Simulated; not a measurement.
## Two states of EuMg$_{2}$

```yaml
crystal:
  lattice:
    - [2.96978, 5.28581, -0.15314]
    - [-3.14056, 5.38441, 0.05301]
    - [-0.33313, -0.09342, 10.54125]
  atoms:
    - { symbol: Mg, position: [0.83362, 0.82629, 0.24213] }
    - { symbol: Mg, position: [0.16558, 0.67052, 0.74991] }
    - { symbol: Mg, position: [0.34889, 0.83222, 0.24305] }
    - { symbol: Mg, position: [0.17751, 0.15201, 0.74878] }
    - { symbol: Mg, position: [0.84302, 0.33189, 0.24411] }
    - { symbol: Mg, position: [0.67883, 0.15981, 0.75265] }
    - { symbol: Eu, position: [0.32177, 0.33690, 0.05880] }
    - { symbol: Eu, position: [0.66698, 0.66813, 0.55903] }
    - { symbol: Eu, position: [0.31708, 0.33449, 0.43821] }
    - { symbol: Eu, position: [0.65667, 0.67697, 0.94427] }
    - { symbol: Mg, position: [0.00407, 0.99472, 0.99782] }
    - { symbol: Mg, position: [0.00171, 0.00156, 0.50078] }
```

The numbers come from plane-wave PAW DFT: r2SCAN, 500 eV, 4×4×2 (shifted by 0.5, 0.5, 0.5 steps) k points, cold occupations (width 0.0636 eV). Nothing was relaxed.

State A: Eu7 up, Eu8 down, Eu9 down, Eu10 up (collinear spin). State B: Eu7 up, Eu8 up, Eu9 up, Eu10 up (collinear spin).

Question: Which state is lower, and how do they differ?

Answer: State B is lower by 5.5 meV an atom at zero smearing. So small a gap isn't resolved on this mesh where a state is a metal.

```json
{"state": "A", "free energy (meV/atom)": "5.7", "largest moment in a small sphere (μB)": "7.00", "net moment (μB/cell)": "0.14", "gap on mesh (eV)": "metal", "pressure (GPa)": "0.9", "largest force (eV/Å)": "0.41"}
{"state": "B", "free energy (meV/atom)": "0.0", "largest moment in a small sphere (μB)": "7.04", "net moment (μB/cell)": "30.12", "gap on mesh (eV)": "metal", "pressure (GPa)": "0.8", "largest force (eV/Å)": "0.42"}
```

Origin: a strained cell with displaced atoms, so it need not be a known compound. Caveats: the k mesh is coarse if the cell is a metal; f shells without a U or exact exchange are poorly placed.

Time and hardware: of two timed runs behind this (inputs of 12 atoms), the shorter needed 3.6 min of wall time and the longer 3.8 min, on 2 threads (processor not recorded). The program was a development build.
